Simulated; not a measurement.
The calculation used DFT PBE, scalar-relativistic, plane waves, PAW. All cells share a 420 eV cutoff and Γ-centred k meshes spaced about 0.3 Å⁻¹ or finer (0.25 for metals, 2π included). No spin polarisation.

Relaxed structures of W2Br3F2, with energies over the first row. Coordination counts Br or F atoms around W (for each partner element, those within 1.25 times its shortest distance or 1.15 times the sum of covalent radii, where it is the nearest in units of that sum or under 1.3).

| # | form | sites | V (Å³/atom) | coordination | ΔE (meV/atom) |
| --- | --- | --- | --- | --- | --- |
| 1 | Pmmn | W 4e; Br 2a, 4e; F 4e | 32.8 | W 4 | 0 |
| 2 | C2/m | W 4i; Br 4i, 2a; F 4i | 22.2 | W 5 | 167 |

A further structure, relaxed alike:

```yaml
crystal:
  lattice:
    - [4.83478, 0.00000, 0.00000]
    - [0.00000, 14.53506, 0.00000]
    - [0.00000, 0.00000, 7.19522]
  atoms:
    - { symbol: W, position: [0.50000, 0.57724, 0.16695] }
    - { symbol: W, position: [0.00000, 0.92276, 0.83305] }
    - { symbol: W, position: [0.50000, 0.42276, 0.16695] }
    - { symbol: W, position: [0.00000, 0.07724, 0.83305] }
    - { symbol: Br, position: [0.50000, 0.86841, 0.80164] }
    - { symbol: Br, position: [0.00000, 0.63159, 0.19836] }
    - { symbol: Br, position: [0.00000, 0.00000, 0.50220] }
    - { symbol: Br, position: [0.50000, 0.13159, 0.80164] }
    - { symbol: Br, position: [0.00000, 0.36841, 0.19836] }
    - { symbol: Br, position: [0.50000, 0.50000, 0.49780] }
    - { symbol: F, position: [0.50000, 0.62758, 0.92093] }
    - { symbol: F, position: [0.00000, 0.87242, 0.07907] }
    - { symbol: F, position: [0.50000, 0.37242, 0.92093] }
    - { symbol: F, position: [0.00000, 0.12758, 0.07907] }
```

Question: Place it among the others.

Answer: It falls between rows 1 and 2, 58 meV/atom above row 1, with space group Pmmn (No. 59) and 36.1 Å³/atom. Counting Br or F atoms around W, this cell and row 1 both have W 4. Around W lie 1 F at 1.92 Å, 1 W at 2.25 Å and 3 Br at 2.55–2.63 Å; around Br on a site of symmetry m lie 2 W at 2.55 Å; around Br on a site of symmetry mm2 lie 2 W at 2.63 Å; F has 1 W at 1.92 Å.

Weakly bound directions are ill-defined at this level, which has no dispersion term (Pmmn at 32.8 Å³/atom, Pmmn at 36.1 Å³/atom), and this can change margins and order among such cells. These runs have no spin–orbit coupling, which can matter for W. In C2/m an odd number of electrons in the primitive cell allows no gap without spin; a larger cell or a magnetic state could open one. A magnetic state wasn't ruled out in cells without spin, among them Pmmn at 32.8 Å³/atom, Pmmn at 36.1 Å³/atom. Cells relaxed within their symmetry can be saddle points.

Run times: 3 of the runs behind this (PBE cell relaxation; inputs of 7 to 14 atoms) took 3 to 14 min of wall time each, on 1 to 4 threads of Arm Neoverse V2. Launch command of the longest: `dft run input.yaml --threads 4 --pin off --max-ram 10240MiB --backend cpu --events-out ev --progress --plain --runs-dir out`. The hosts were shared, so the times are rough. The program was a development build.
